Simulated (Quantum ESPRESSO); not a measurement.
# TiP (C2/m) in Quantum ESPRESSO: reference runs

Reference runs on TiP: the cell as given and a disturbed copy.

Program: Quantum ESPRESSO 7.5. These are calculated values, not measurements. Logs are shortened: lines on timing, memory, paths and dates and some standing lists are left out, and cuts for length are marked.

## 1. The structure

The structure is monoclinic, space group C2/m (No. 12). Conventional cell: a = 4.308 Å, b = 3.858 Å, c = 4.693 Å, α = 90.00°, β = 114.93°, γ = 90.00°. Ti (site symmetry 2/m) has 2 P at 2.35 Å as nearest neighbours. Around P (site symmetry 2/m) lie 2 Ti at 2.35 Å.

The cell was built by a generator and needn't be a form met in nature.

## 2. Single point, PBE

File pw.in:

```
&CONTROL
  calculation = 'scf'
  prefix = 'pwscf'
  outdir = './tmp'
  pseudo_dir = './pseudo'
  tprnfor = .true.
  tstress = .true.
  disk_io = 'nowf'
/
&SYSTEM
  ibrav = 0
  nat = 2
  ntyp = 2
  ecutwfc = 55
  ecutrho = 440
  nbnd = 15
  occupations = 'smearing'
  smearing = 'fd'
  degauss = 0.00367493
/
&ELECTRONS
  conv_thr = 4d-10
  electron_maxstep = 120
  mixing_beta = 0.5
/
ATOMIC_SPECIES
Ti    47.8670 ti_pbe_v1.4.uspp.F.UPF
P     30.9738 P.pbe-n-rrkjus_psl.1.0.0.UPF
CELL_PARAMETERS angstrom
   2.1538468100   -1.9290511400    0.0000000000
   2.1538468100    1.9290511400    0.0000000000
  -1.9781149900    0.0000000000    4.2561098100
ATOMIC_POSITIONS crystal
Ti     0.0000000000    0.0000000000    0.0000000000
P      0.0000000000    0.0000000000    0.5000000000
K_POINTS automatic
10 10 6 0 0 0
```

Potentials or basis: SSSP 1.3 efficiency PBE.

Run with:

```bash
OMP_NUM_THREADS=1 pw.x -in pw.in > pw.out
```

pw.out:

```text
This program is part of the open-source Quantum ESPRESSO suite
     for quantum simulation of materials; please cite
         "P. Giannozzi et al., J. Phys.:Condens. Matter 21 395502 (2009);
         "P. Giannozzi et al., J. Phys.:Condens. Matter 29 465901 (2017);
         "P. Giannozzi et al., J. Chem. Phys. 152 154105 (2020);
     in publications or presentations arising from this work. More details at

     Message from routine setup:
     using ibrav=0 with symmetry is DISCOURAGED, use correct ibrav instead

     G-vector sticks info
     --------------------
     sticks:   dense  smooth     PW     G-vecs:    dense   smooth      PW
     Sum        1039     515    171                37209    13117    2475

     Using Slab Decomposition

     bravais-lattice index     =            0
     lattice parameter (alat)  =       5.4640  a.u.
     unit-cell volume          =     238.6701 (a.u.)^3
     number of atoms/cell      =            2
     number of atomic types    =            2
     number of electrons       =        17.00
     number of Kohn-Sham states=           15
     kinetic-energy cutoff     =      55.0000  Ry
     charge density cutoff     =     440.0000  Ry
     scf convergence threshold =      4.0E-10
     mixing beta               =       0.5000
     number of iterations used =            8  plain     mixing
     Exchange-correlation= PBE
                           (   1   4   3   4   0   0   0)

     celldm(1)=   5.463987  celldm(2)=   0.000000  celldm(3)=   0.000000
     celldm(4)=   0.000000  celldm(5)=   0.000000  celldm(6)=   0.000000

     crystal axes: (cart. coord. in units of alat)
               a(1) = (   0.744910  -0.667165   0.000000 )
               a(2) = (   0.744910   0.667165   0.000000 )
               a(3) = (  -0.684133   0.000000   1.471980 )

     reciprocal axes: (cart. coord. in units 2 pi/alat)
               b(1) = (  0.671222 -0.749440  0.311964 )
               b(2) = (  0.671222  0.749440  0.311964 )
               b(3) = ( -0.000000  0.000000  0.679357 )

     PseudoPot. # 1 for Ti read from file:
     ti_pbe_v1.4.uspp.F.UPF
     Pseudo is Ultrasoft + core correction, Zval = 12.0
     Generated by new atomic code, or converted to UPF format
     Using radial grid of  851 points,  6 beta functions with:
                l(1) =   0
                l(2) =   0
                l(3) =   1
                l(4) =   1
                l(5) =   2
                l(6) =   2
     Q(r) pseudized with  6 coefficients,  rinner =    1.000   1.000   1.000
                                                       1.000   1.000

     PseudoPot. # 2 for P  read from file:
     P.pbe-n-rrkjus_psl.1.0.0.UPF
     Pseudo is Ultrasoft + core correction, Zval =  5.0
     Generated using "atomic" code by A. Dal Corso  v.5.1
     Using radial grid of 1147 points,  6 beta functions with:
                l(1) =   0
                l(2) =   0
                l(3) =   1
                l(4) =   1
                l(5) =   2
                l(6) =   2
     Q(r) pseudized with 0 coefficients

     atomic species   valence    mass     pseudopotential
     Ti               12.00    47.86700     Ti( 1.00)
     P                 5.00    30.97380     P ( 1.00)

      4 Sym. Ops., with inversion, found

   Cartesian axes

     site n.     atom                  positions (alat units)
         1        Ti     tau(   1) = (   0.0000000   0.0000000   0.0000000  )
         2        P      tau(   2) = (  -0.3420667   0.0000000   0.7359902  )

     number of k points=   172  Fermi-Dirac smearing, width (Ry)=  0.0037

     Number of k-points >= 100: set verbosity='high' to print them.

     Dense  grid:    37209 G-vectors     FFT dimensions: (  40,  40,  60)

     Smooth grid:    13117 G-vectors     FFT dimensions: (  25,  25,  45)

     Check: negative core charge=   -0.000003

     Initial potential from superposition of free atoms

     starting charge      15.9998, renormalised to      17.0000

     negative rho (up, down):  1.199E-03 0.000E+00
     Starting wfcs are   14 randomized atomic wfcs +    1 random wfcs

     Self-consistent Calculation

     iteration #  1     ecut=    55.00 Ry     beta= 0.50
     Davidson diagonalization with overlap
     ethr =  1.00E-02,  avg # of iterations =  5.1

     negative rho (up, down):  1.144E-03 0.000E+00

     total energy              =    -133.26570433 Ry
     estimated scf accuracy    <       0.21009391 Ry

     iteration #  2     ecut=    55.00 Ry     beta= 0.50
     Davidson diagonalization with overlap
     ethr =  1.24E-03,  avg # of iterations =  2.2

     negative rho (up, down):  7.585E-04 0.000E+00

     total energy              =    -133.27362867 Ry
     estimated scf accuracy    <       0.17228664 Ry

     iteration #  3     ecut=    55.00 Ry     beta= 0.50
     Davidson diagonalization with overlap
     ethr =  1.01E-03,  avg # of iterations =  1.5

     negative rho (up, down):  6.351E-04 0.000E+00

     total energy              =    -133.31147808 Ry
     estimated scf accuracy    <       0.04608320 Ry

     iteration #  4     ecut=    55.00 Ry     beta= 0.50
     Davidson diagonalization with overlap
     ethr =  2.71E-04,  avg # of iterations =  1.6

     negative rho (up, down):  4.891E-04 0.000E+00

     total energy              =    -133.31753080 Ry
     estimated scf accuracy    <       0.00050982 Ry

     iteration #  5     ecut=    55.00 Ry     beta= 0.50
     Davidson diagonalization with overlap
     ethr =  3.00E-06,  avg # of iterations =  7.0

     negative rho (up, down):  4.512E-04 0.000E+00

     total energy              =    -133.31765346 Ry
     estimated scf accuracy    <       0.00011514 Ry

     iteration #  6     ecut=    55.00 Ry     beta= 0.50
     Davidson diagonalization with overlap
     ethr =  6.77E-07,  avg # of iterations =  1.8

     negative rho (up, down):  4.382E-04 0.000E+00

     total energy              =    -133.31767428 Ry
     estimated scf accuracy    <       0.00001158 Ry

     iteration #  7     ecut=    55.00 Ry     beta= 0.50
     Davidson diagonalization with overlap
     ethr =  6.81E-08,  avg # of iterations =  1.4

     negative rho (up, down):  4.380E-04 0.000E+00

     total energy              =    -133.31767615 Ry
     estimated scf accuracy    <       0.00000024 Ry

     iteration #  8     ecut=    55.00 Ry     beta= 0.50
     Davidson diagonalization with overlap
     ethr =  1.39E-09,  avg # of iterations =  2.5

     negative rho (up, down):  4.381E-04 0.000E+00

     total energy              =    -133.31767622 Ry
     estimated scf accuracy    <       0.00000002 Ry

     iteration #  9     ecut=    55.00 Ry     beta= 0.50
     Davidson diagonalization with overlap
     ethr =  9.90E-11,  avg # of iterations =  2.3

     negative rho (up, down):  4.382E-04 0.000E+00

     End of self-consistent calculation

     Number of k-points >= 100: set verbosity='high' to print the bands.

     the Fermi energy is    10.6216 ev

!    total energy              =    -133.31767623 Ry
     estimated scf accuracy    <          3.5E-10 Ry
     smearing contrib. (-TS)   =      -0.00120788 Ry
     internal energy E=F+TS    =    -133.31646835 Ry

     The total energy is F=E-TS. E is the sum of the following terms:
     one-electron contribution =     -53.46842929 Ry
     hartree contribution      =      32.57610075 Ry
     xc contribution           =     -22.42007751 Ry
     ewald contribution        =     -90.00406229 Ry

     convergence has been achieved in   9 iterations

     negative rho (up, down):  4.382E-04 0.000E+00

     Forces acting on atoms (cartesian axes, Ry/au):

     atom    1 type  1   force =     0.00000000    0.00000000    0.00000000
     atom    2 type  2   force =     0.00000000    0.00000000    0.00000000

     Total force =     0.000000     Total SCF correction =     0.000000

     Computing stress (Cartesian axis) and pressure

     negative rho (up, down):  4.382E-04 0.000E+00
          total   stress  (Ry/bohr**3)                   (kbar)     P=      -25.57
   0.00027828  -0.00000000  -0.00101708           40.94       -0.00     -149.62
   0.00000000  -0.00097773   0.00000000            0.00     -143.83        0.00
  -0.00101708  -0.00000000   0.00017793         -149.62       -0.00       26.17

=------------------------------------------------------------------------------=
   JOB DONE.
=------------------------------------------------------------------------------=
```

It took 63 s on 1 thread of Arm Neoverse V1, shared host; peak memory 0.22 GiB.

Results:

| Quantity | Value |
| --- | --- |
| Free energy | -1813.8794 eV |
| Pressure | -2.6 GPa |
| Band gap on the k mesh | none (metal or under the smearing width) |

## 3. Single point, PBE (atoms moved at random, drawn with an rms of 0.05 Å)

Edit pw.in of step 2 so:

```diff
@@ -33,4 +33,4 @@
 ATOMIC_POSITIONS crystal
-Ti     0.0000000000    0.0000000000    0.0000000000
-P      0.0000000000    0.0000000000    0.5000000000
+Ti     0.0025570000    0.0133590000    0.0018830000
+P     -0.0153910000   -0.0079900000    0.4832160000
 K_POINTS automatic
```

Potentials or basis: SSSP 1.3 efficiency PBE.

Run with:

```bash
OMP_NUM_THREADS=1 pw.x -in pw.in > pw.out
```

Wall time 1.9 min (1 thread of Arm Neoverse V1, shared host); peak memory 0.27 GiB.

The run converged. Its results:

```yaml
Free_energy: -1813.8708 eV
Pressure: -2.3 GPa
Largest_force: 0.576 eV/Å
Band_gap_on_the_k_mesh: none (metal or under the smearing width)
```

Forces in eV/Å, atoms in the order of the input:
```
Ti   0.371  0.006 -0.441
P   -0.371 -0.006  0.441
```

Stress tensor (GPa, compression positive):
```
  4.28   0.02 -15.05
  0.02 -14.26   0.01
-15.05   0.01   3.07
```

Levels at points of the mesh, in eV from the Fermi level:
```
              k point  band 5  band 6  band 7  band 8  band 9  band 10  band 11  band 12
   (0.00, 0.00, 0.00)  -12.60   -3.17   -2.27   -0.83    1.39     1.47     2.54     2.75
  (0.00, 0.00, -0.50)  -11.89   -6.14   -1.59   -1.21    1.83     1.90     2.76     3.69
  (0.00, -0.50, 0.00)  -10.28   -5.37   -2.08   -1.09   -0.33     1.57     1.91     2.73
 (0.00, -0.50, -0.50)   -9.69   -5.91   -4.01   -0.89    0.98     1.69     2.11     3.01
 (-0.50, -0.50, 0.00)   -8.25   -3.68   -2.83   -1.75   -0.66     0.00     0.02     2.42
(-0.50, -0.50, -0.50)   -7.52   -4.76   -3.64   -3.30   -0.67     2.52     2.93     3.05
   (0.50, 0.00, 0.00)  -10.28   -5.37   -2.08   -1.09   -0.34     1.56     1.91     2.73
   (0.50, 0.00, 0.50)   -9.69   -5.91   -4.01   -0.89    0.98     1.69     2.11     3.01
```
